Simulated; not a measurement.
Ca2TeS, ordered on the rocksalt lattice (P4/mmm) with 4 atoms a cell at its r2SCAN geometry, run in a plane-wave code at 4 levels of theory. All values are calculated for a non-magnetic cell, which may be hypothetical.

The PBE+SOC input:
```yaml
crystal:
  lattice:
    - [4.2973382771, 0.0, 0.0]
    - [0.0, 4.2973382771, 0.0]
    - [0.0, 0.0, 6.0769310685]
  atoms:
    - { symbol: S, position: [0.0, 0.0, 0.0] }
    - { symbol: Ca, position: [0.0, 0.0, 0.5] }
    - { symbol: Te, position: [0.5, 0.5, 0.5] }
    - { symbol: Ca, position: [0.5, 0.5, 0.0] }
kpoints:
  mp_grid: { grid: [6, 6, 4] }
  band_path:
    path:
      - [0.0, 0.0, 0.0]
      - [0.0, 0.5, 0.0]
      - [0.5, 0.5, 0.0]
      - [0.0, 0.0, 0.5]
      - [0.0, 0.5, 0.5]
      - [0.5, 0.5, 0.5]
    npoints: 1
hamiltonian:
  xc: pbe
scf:
  occupations: { method: fixed }
  n_extra_bands: 10
magnetization:
  noncollinear: true
  spin_orbit: true
output:
  forces: true
  stress: true
  eigenvalues: true
```

Main results, then, where recorded, the levels near the gap in eV from the Fermi energy (columns number the bands from 0), one row a point of the path (Γ, X, M, Z, R, A):
```
Crystal: 4 atoms, lattice volume = 112.223 Å³
Symmetry: 16 space group operations + 16 with time reversal
Magnetic group: BNS 123.340 (UNI 1000)
```
```
Basis set: ecut = 420 eV, 2173 PW (Γ)
k-points: 30 of 144
SCF 1 converged in 8 iterations: F = -11525.720843 eV  dr2 = 6.91e-8
Free energy (F): -11525.720843 eV
Fermi energy:    6.743684 eV
--- Stress (GPa, compression-positive) ---
        0.329181       0.000000       0.000000
        0.000000       0.329181       0.000000
        0.000000       0.000000       0.348607
  P = ⅓ Tr σ = 0.3357 GPa (3.357 kbar)
```
```tsv
band_32	band_33	band_34	band_35	band_36	band_37	band_38	band_39	band_40	band_41	band_42	band_43	band_44	band_45	band_46	band_47
-1.335	-1.335	-1.122	-1.122	-0.582	-0.582	-0.101	-0.101	0.000	0.000	1.568	1.568	3.056	3.056	3.208	3.208
-2.502	-2.502	-1.828	-1.828	-1.692	-1.692	-1.347	-1.347	-1.224	-1.224	3.840	3.840	4.239	4.239	4.322	4.322
-2.679	-2.679	-1.419	-1.419	-1.259	-1.259	-1.113	-1.113	-0.966	-0.966	1.644	1.644	1.649	1.649	3.850	3.850
-2.047	-2.047	-1.026	-1.026	-0.973	-0.973	-0.932	-0.932	-0.452	-0.452	1.941	1.941	2.658	2.658	3.814	3.814
-3.323	-3.323	-1.598	-1.598	-1.398	-1.398	-1.319	-1.319	-1.197	-1.197	3.675	3.675	4.407	4.407	4.696	4.696
-2.216	-2.216	-2.070	-2.070	-2.042	-2.042	-1.883	-1.883	-1.792	-1.792	3.605	3.605	3.612	3.612	4.038	4.038
```

With PBE+SOC the gap is 1.57 eV and direct, at Γ.

**Question.** In the first input these blocks are replaced (the band path and keys that only write files left aside):
```yaml
hamiltonian:
  xc: r2scan
scf:
  occupations: { method: fixed }
  n_extra_bands: 5
```
(magnetization left out)
What comes out?

**Answer.**
```
Basis set: ecut = 500 eV, 2839 PW (Γ)
k-points: 30 of 144
SCF 1 converged in 6 iterations: F = -11552.276595 eV  dr2 = 3.22e-8
Free energy (F): -11552.276595 eV
Fermi energy:    6.309778 eV
--- Stress (GPa, compression-positive) ---
       -0.001692       0.000000       0.000000
        0.000000      -0.001692       0.000000
        0.000000       0.000000      -0.003895
  P = ⅓ Tr σ = -0.0024 GPa (-0.024 kbar)
```
```tsv
band_16	band_17	band_18	band_19	band_20	band_21	band_22	band_23
-1.019	-1.019	-0.078	0.000	0.000	2.200	3.901	3.901
-2.292	-1.570	-1.487	-1.144	-1.086	4.543	4.980	5.071
-2.604	-1.065	-1.015	-1.015	-0.935	2.280	2.280	4.698
-1.830	-0.800	-0.800	-0.490	-0.490	2.586	3.328	4.537
-3.144	-1.187	-1.185	-1.153	-1.149	4.406	5.203	5.488
-2.203	-1.866	-1.866	-1.773	-1.588	4.299	4.299	4.817
```
r2SCAN gives a direct gap of 2.20 eV at Γ. The mean stress is close to zero (0.00 GPa).

HSE06. Against the first input these blocks differ (the band path and keys that only write files left aside):
```yaml
kpoints:
  mp_grid: { grid: [4, 4, 4] }
hamiltonian:
  xc: hse06
scf:
  occupations: { method: fixed }
  n_extra_bands: 5
```
(magnetization left out)

```
Basis set: ecut = 420 eV, 2173 PW (Γ)
k-points: 18 of 64
SCF 1 stopped early in 3 iterations: F = -11522.924703 eV  dr2 = 2.66e-5
Exchange kernel: α = 0.2500, screened, ω = 0.2079 Å⁻¹, Wigner–Seitz truncation, v(0) = 1042.3115 eV·Å³, q-mesh 4×4×4
SCF 2 stopped early in 7 iterations: F = -11529.963158 eV  dr2 = 1.11e-6
hybrid outer 1: dexx = +1.708e-2 eV, tail = 6.50e-5 eV
SCF 3 converged in 4 iterations: F = -11529.963197 eV  dr2 = 2.43e-9
hybrid outer 2: dexx = +1.106e-6 eV, tail = 1.38e-8 eV, Δε = 1.67e-3 eV
Free energy (F): -11529.963197 eV
Fermi energy:    6.015901 eV
--- Stress (GPa, compression-positive) ---
        0.096951       0.000000       0.000000
        0.000000       0.096951       0.000000
        0.000000       0.000000       0.004614
  P = ⅓ Tr σ = 0.0662 GPa (0.662 kbar)
```
```tsv
band_16	band_17	band_18	band_19	band_20	band_21	band_22	band_23
-1.143	-1.143	-0.096	0.000	0.000	2.657	4.159	4.575
-2.546	-1.667	-1.661	-1.267	-1.105	5.172	5.721	5.798
-2.851	-1.218	-1.126	-1.126	-0.985	2.747	2.747	4.938
-2.039	-0.921	-0.921	-0.499	-0.499	3.073	3.915	5.120
-3.439	-1.309	-1.286	-1.210	-1.169	4.664	5.441	6.384
-2.366	-2.085	-2.085	-1.873	-1.775	4.925	4.925	5.461
```

HSE06 gives a direct gap of 2.66 eV at Γ. The mean stress, +0.1 GPa, is small, and the program warns that its thresholds are loose for a hybrid's stress.

**Question.** Another run on the same cell gave
```
Basis set: ecut = 420 eV, 2173 PW (Γ)
k-points: 18 of 64
SCF 1 stopped early in 3 iterations: F = -11522.924542 eV  dr2 = 2.62e-5
SCF 2 stopped early in 6 iterations: F = -11529.806436 eV  dr2 = 6.39e-6
hybrid outer 1: dexx = +2.438e-2 eV, tail = 8.78e-5 eV
SCF 3 converged in 5 iterations: F = -11529.806600 eV  dr2 = 7.50e-9
hybrid outer 2: dexx = +4.125e-6 eV, tail = 3.86e-8 eV, Δε = 2.77e-3 eV
Free energy (F): -11529.806600 eV
Fermi energy:    5.670802 eV
--- Stress (GPa, compression-positive) ---
        0.077322       0.000000       0.000000
        0.000000       0.077322       0.000000
        0.000000       0.000000      -0.013951
  P = ⅓ Tr σ = 0.0469 GPa (0.469 kbar)
```
```tsv
band_16	band_17	band_18	band_19	band_20	band_21	band_22	band_23
-1.175	-1.175	-0.097	0.000	0.000	3.335	4.822	5.281
-2.618	-1.718	-1.702	-1.310	-1.135	5.886	6.431	6.524
-2.921	-1.253	-1.153	-1.153	-1.000	3.421	3.421	5.627
-2.100	-0.953	-0.953	-0.510	-0.510	3.756	4.609	5.816
-3.521	-1.352	-1.327	-1.247	-1.201	5.335	6.118	7.117
-2.421	-2.147	-2.147	-1.916	-1.827	5.638	5.638	6.164
```
Which level of theory and mesh gave it?

**Answer.** It is PBE0, judged by the exchange loop and the size of the gap (a near hybrid could fit too), on 4×4×4; the blocks that differ from the first input, but for the band path:
```yaml
kpoints:
  mp_grid: { grid: [4, 4, 4] }
hamiltonian:
  xc: pbe0
scf:
  occupations: { method: fixed }
  n_extra_bands: 5
```
(magnetization left out)
PBE0 gives a direct gap of 3.33 eV at Γ. The mean stress, 0.0 GPa, is small, and the program warns that its thresholds are loose for a hybrid's stress.

Small level splittings and stresses of the hybrids carry the error of their coarser meshes.

Totals of different functionals, or with and without spin-orbit coupling, can't be compared.

Only the levels marked +SOC include spin-orbit coupling.

The meshes of the hybrids are coarse, so their gaps aren't converged to the digits shown.

Run times: 7 timed runs behind this (inputs of 4 atoms) took 12 s to 3.3 min of wall time each (median 33 s), on 2 threads of AMD EPYC 7R43 (Zen 3). Among them: PBE band structure, 12 s; r2SCAN single point, 12 s; PBE relaxation, 15 s; r2SCAN relaxation, 33 s; PBE0 single point, 3.2 min; HSE06 single point, 3.3 min. Launch command: `dft run input.yaml --threads 2 --pin off --max-ram 2211MiB --backend cpu --events-out ev --progress --plain --runs-dir out`. Each time covers all that its run computed. The hosts were shared, so the times are rough. The program was a development build.
